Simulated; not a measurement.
Computed with DFT PBE, scalar-relativistic, plane waves, PAW. All cells share a 420 eV cutoff and Γ-centred k meshes spaced at most about 0.3 Å⁻¹ (about 0.25 or finer for metals, 2π included). No spin polarisation.

Each guess is relaxed in cell and atoms at zero pressure, on a coarse mesh first where it starts far from rest and then on a converged one. The steps can't lower the symmetry of the start, but it can rise. Energies are static (0 K, no zero-point motion).

Two unrelaxed guesses for Si3AsF:

Guess 1.

```xyz
5
Lattice="4.1099 0.0000 0.0000 0.0000 4.1099 0.0000 0.0000 0.0000 4.1099" Properties=species:S:1:pos:R:3 pbc="T T T"
Si    0.0000    2.0549    2.0549
Si    2.0549    0.0000    2.0549
Si    2.0549    2.0549    0.0000
As    2.0549    2.0549    2.0549
F     0.0000    0.0000    0.0000
```

Guess 2.

```xyz
5
Lattice="2.8797 1.6626 2.7342 -2.8797 1.6626 2.7342 0.0000 -3.3251 2.7342" Properties=species:S:1:pos:R:3 pbc="T T T"
Si    0.0000   -1.3092    4.5401
Si   -1.1338    0.6546    4.5401
Si    1.1338    0.6546    4.5401
As    0.0000    0.0000    7.9959
F     0.0000    0.0000    4.0087
```

Question: Do they relax into the same structure? If not, which is lower?

Answer: No. Guess 2 ends lower, by 0.76 eV/atom. Guess 1: Pm-3m at 13.9 Å³/atom → Pm-3m (antiperovskite type) at 23.3 Å³/atom; Guess 2: R3m at 15.7 Å³/atom → R3m at 22.4 Å³/atom. Counting As or Si atoms around F (for each partner element, those within 1.25 times its shortest distance or 1.15 times the sum of covalent radii, where it is the nearest in units of that sum or under 1.3; the shortest distance is added where it is long for a bond), the end of guess 1 has F 12 from 3.5 Å and the end of guess 2 has F 3 from 2.2 Å. The end of guess 2 holds Si–Si nets (shortest 2.46 Å); in the end of guess 1 the shortest Si–Si distance is 3.45 Å. End of guess 1. Conventional cell: a = 4.883 Å. Si has 2 As at 2.44 Å, 4 F at 3.45 Å and 8 Si at 3.45 Å; around As lie 6 Si at 2.44 Å; F has 12 Si at 3.45 Å (long contacts). End of guess 2. Conventional cell: a = 5.010 Å, c = 15.486 Å. Around Si lie 1 F at 2.21 Å, 1 As at 2.45 Å and 4 Si at 2.46–2.55 Å; As is surrounded by 3 Si at 2.45 Å and 3 F at 2.90 Å; F is surrounded by 3 Si at 2.21 Å and 3 As at 2.90 Å.

Ends held by symmetry can be saddle points. Neither end is the lowest form computed: that has space group R32 (No. 155) and lies 67 meV/atom below the better end. Even the lowest of the cells shown lies +0.13 eV/atom against the elements. Weakly bound directions are ill-defined at this level, which has no dispersion term (R3m), and this can change margins and order among such cells. Some candidate types were left out of the draw beforehand, so a known form may be missing.
